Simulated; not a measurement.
Method: DFT PBE, scalar-relativistic, plane waves, PAW. All cells share a 420 eV cutoff and Γ-centred k meshes spaced about 0.3 Å⁻¹ or finer (0.25 for metals, 2π included). No spin polarisation.

Relaxed structures of Hf4Si, with energies over the first row. Coordination counts Hf atoms around Si (those within 1.25 times the shortest such distance or 1.15 times the sum of covalent radii, 1.27 where that leaves under three; a plus sign parts nearer from farther groups).

| # | form | sites | V (Å³/atom) | coordination | ΔE (meV/atom) |
| --- | --- | --- | --- | --- | --- |
| 1 | P4/nbm | Hf 8m; Si 2a | 21.6 | Si 8 | 0 |
| 2 | I4/mmm | Hf 4e, 4e; Si 2a | 20.4 | Si 8+2 | 18 |
| 3 | P-3m1 | Hf 2d, 2d; Si 1a | 21.0 | Si 6 | 135 |
| 4 | R-3m | Hf 6c, 6c; Si 3a | 21.1 | Si 6 | 155 |

A further structure, relaxed alike:

```cif
data_structure
_symmetry_space_group_name_H-M 'I4/m'
_symmetry_Int_Tables_number 87
_cell_length_a 6.9607
_cell_length_b 6.9607
_cell_length_c 4.2060
_cell_angle_alpha 90.000
_cell_angle_beta 90.000
_cell_angle_gamma 90.000
_cell_volume 203.79
loop_
_atom_site_label
_atom_site_type_symbol
_atom_site_symmetry_multiplicity
_atom_site_Wyckoff_symbol
_atom_site_fract_x
_atom_site_fract_y
_atom_site_fract_z
_atom_site_occupancy
Hf1 Hf 8 h 0.88896 0.30074 0.50000 1
Si1 Si 2 a 0.00000 0.00000 0.00000 1
```

**Question.** Place it among the others.

**Answer.** It falls between rows 2 and 3, 72 meV/atom above row 1, with space group I4/m (No. 87) and 20.4 Å³/atom. Counting Hf atoms around Si, this cell has Si 12 and row 1 has Si 8. Hf is surrounded by 9 Hf at 2.94–3.18 Å and 3 Si at 3.04–3.07 Å; Si is surrounded by 12 Hf at 3.04–3.07 Å.

The k mesh leaves some 4 meV/atom of noise in the energy of each metallic cell. Spin–orbit coupling, which can matter for Hf, is left out. With atoms moved at random, the further cell (by 25 meV/atom) fell into a lower structure and row 1 came back. Row 2, row 3 and row 4 had no clear such test and can be saddle points.

Wall time of the runs, where recorded: PBE cell relaxation (5 runs, 5 to 10 atoms), 36 s to 1.7 min each on one thread; PBE phonon run, 11 min on 3 threads. They ran on AMD EPYC 9R45 (Zen 5). Launch command of the longest: `dft run input.yaml --threads 3 --pin off --max-ram 7680MiB --backend cpu --events-out ev --progress --plain --runs-dir out`. This isn't a like-for-like benchmark. The hosts were shared, and the program was a development build.
